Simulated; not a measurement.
# Guessed and relaxed cells of KAl3Pb2

The cell of KAl3Pb2 is invented: species swapped into a database cell of Hf2Ga3Co (Cm, No. 8), with Pb on the Hf sites, Al on the Ga sites and K on the Co sites. Lengths were set from tabulated atomic sizes, so they are only a guess.

start.cif

```cif
data_structure
_symmetry_space_group_name_H-M 'Cm'
_symmetry_Int_Tables_number 8
_cell_length_a 10.7530
_cell_length_b 4.6575
_cell_length_c 7.1274
_cell_angle_alpha 90.000
_cell_angle_beta 130.866
_cell_angle_gamma 90.000
_cell_volume 269.95
loop_
_atom_site_label
_atom_site_type_symbol
_atom_site_symmetry_multiplicity
_atom_site_Wyckoff_symbol
_atom_site_fract_x
_atom_site_fract_y
_atom_site_fract_z
_atom_site_occupancy
K1 K 2 a 0.16899 0.00000 0.71350 1
Al1 Al 2 a 0.85201 0.00000 0.32901 1
Al2 Al 2 a 0.32186 0.50000 0.86289 1
Al3 Al 2 a 0.66324 0.50000 0.10242 1
Pb1 Pb 2 a 0.03655 0.50000 0.28515 1
Pb2 Pb 2 a 0.95735 0.50000 0.70703 1
```

Level of theory: DFT PBE, scalar-relativistic, plane waves, PAW. Cutoff 420 eV, Gaussian smearing, Γ-centred meshes. Cell and atoms relax first on a coarse mesh, the cell is then made exact in the group found at 0.06 to 0.08 Å, and last on a converged mesh; the steps can't lower the symmetry of their start. No spin polarisation.

end.cif

```cif
data_structure
_symmetry_space_group_name_H-M 'Cm'
_symmetry_Int_Tables_number 8
_cell_length_a 11.4188
_cell_length_b 4.7452
_cell_length_c 8.2593
_cell_angle_alpha 90.000
_cell_angle_beta 132.280
_cell_angle_gamma 90.000
_cell_volume 331.11
loop_
_atom_site_label
_atom_site_type_symbol
_atom_site_symmetry_multiplicity
_atom_site_Wyckoff_symbol
_atom_site_fract_x
_atom_site_fract_y
_atom_site_fract_z
_atom_site_occupancy
K1 K 2 a 0.09079 0.00000 0.66568 1
Al1 Al 2 a 0.77006 0.00000 0.10070 1
Al2 Al 2 a 0.42899 0.50000 0.95851 1
Al3 Al 2 a 0.75547 0.50000 0.26280 1
Pb1 Pb 2 a 0.03288 0.50000 0.26706 1
Pb2 Pb 2 a 0.92182 0.50000 0.74524 1
```

The symmetry stays Cm (No. 8). The volume per atom grows by 22.7 %, from 22.5 to 27.6 Å³. The shortest distance goes from 2.63 Å (K–Al) to 2.75 Å (Al–Al). The end is written in a standard setting, so origin, axes and order of atoms can differ from the start's.

```yaml
Volume_per_atom: 27.59 Å³
Density: 5.36 g/cm³
Formation_energy: +0.14 eV/atom
Gap_on_the_8×8×6_mesh_of_the_6-atom_cell: 0 eV (a metal)
```

Formation energies are uncorrected and refer to the elements' standard structures at the same level. The separate elements lie lower, so it is unstable against them.

The last run used Gaussian smearing of 0.10 eV. These runs have no spin–orbit coupling, which can matter for Pb. Symmetry constrained the relaxation, so the result can be a saddle point. Another cell of the same search, in C2/m, lies 85 meV/atom lower, so this cell isn't the stable form at this level.

Cost: 3 of the runs behind this (PBE cell relaxation; inputs of 6 atoms) took 1.9 to 9.5 min of wall time each, on 1 to 4 threads of Arm Neoverse V1. Launch command of the longest: `dft run input.yaml --threads 1 --pin off --max-ram 2560MiB --backend cpu --events-out ev --progress --plain --runs-dir out`. The hosts were shared, so the times are rough. The program was a development build.
